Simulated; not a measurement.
The calculation used DFT PBE, scalar-relativistic, plane waves, PAW. Cutoff 420 eV, Γ-centred meshes of about 0.25 Å⁻¹ or finer for metals and 0.3 Å⁻¹ for insulators (2π included), Gaussian smearing. No spin polarisation.

These are static total energies at zero pressure.

Compare these two cells of Y3TaF2, each relaxed at this level.

1.

Space group P6_3/mmc (No. 194). a = 3.370 Å, b = 3.370 Å, c = 24.150 Å, α = 90.00°, β = 90.00°, γ = 120.00°
```tsv
atom	site	symmetry	x	y	z
Y	4f	3m.	0.6667	0.3333	0.8512
Y	2a	-3m.	0.0000	0.0000	0.0000
Ta	2b	-6m2	0.0000	0.0000	0.7500
F	4f	3m.	0.3333	0.6667	0.9209
```

2.

Space group P-4m2 (No. 115). a = 4.023 Å, b = 4.023 Å, c = 8.360 Å, α = 90.00°, β = 90.00°, γ = 90.00°
| atom | site | symmetry | x | y | z |
| --- | --- | --- | --- | --- | --- |
| Y | 2g | 2mm. | 0.5000 | 0.0000 | 0.8271 |
| Y | 1c | -4m2 | 0.5000 | 0.5000 | 0.5000 |
| Ta | 1d | -4m2 | 0.0000 | 0.0000 | 0.5000 |
| F | 1a | -4m2 | 0.0000 | 0.0000 | 0.0000 |
| F | 1b | -4m2 | 0.5000 | 0.5000 | 0.0000 |

Problem. Which is lower in energy, and by how much?

Solution. Cell 1 is lower, by 48 meV/atom. Cell 1 has space group P6_3/mmc (No. 194), 19.8 Å³/atom and no gap on its mesh; cell 2 has space group P-4m2 (No. 115), 22.5 Å³/atom and no gap. Counting F atoms around Ta and Y (those within 1.25 times the shortest such distance or 1.15 times the sum of covalent radii, 1.27 where that leaves under three; a plus sign parts nearer from farther groups; the shortest distance is added where it exceeds 1.18 times the sum of covalent radii; a slash parts the counts of unlike sites), cell 1 has Y 3/6, Ta 6+6 from 4.6 Å and cell 2 has Y 4/2+8 from 4.2 Å, Ta 2+8 from 4.2 Å. The denser one is the lower, and pressure would at first widen the difference. In cell 1, Y on a site of symmetry 3m is surrounded by 3 F at 2.57 Å, 3 Ta at 3.12 Å, 6 Y at 3.37 Å and 3 Y at 4.09 Å; Ta has 6 Y at 3.12 Å and 6 Ta at 3.37 Å; around F lie 6 Y at 2.57–2.73 Å and 6 F at 3.37 Å; 1 more site not described. In cell 2, Y on a site of symmetry 2mm has 4 F at 2.48 Å, 2 Ta at 3.39 Å, 2 Y at 3.39 Å and 8 Y at 4.02–4.06 Å; Ta is surrounded by 4 Y at 2.84 Å and 4 Y at 3.39 Å; around F on its first site lie 4 Y at 2.48 Å and 4 F at 2.84 Å; 2 more sites not described. Both come from trial cells of a structure search, whose lowest cell (P-62m, 24.2 Å³/atom) lies 88 meV/atom below the lower of the two.

Spin–orbit coupling, which can matter for Ta, is left out. A magnetic state wasn't ruled out in cells without spin, among them P6_3/mmc, P-4m2. Trial moments fell under 0.15 μB along the way in P6_3/mmc; another start might hold them. Cells relaxed within their symmetry can be saddle points. Some types were kept out of the candidates beforehand, so the set may lack a known form.

Wall time of the runs with 6 to 12 atoms in the input, where recorded: PBE single point (4 runs), 21 to 53 s each; PBE cell relaxation (3 runs), 85 s to 4.4 min each. They ran on one thread of Intel Xeon Platinum 8375C (Ice Lake). Launch command: `dft run input.yaml --threads 1 --pin off --max-ram 2560MiB --backend cpu --events-out ev --progress --plain --runs-dir out`. The times give a sense of scale, and aren't a controlled comparison. The hosts were shared, and the program was a development build.
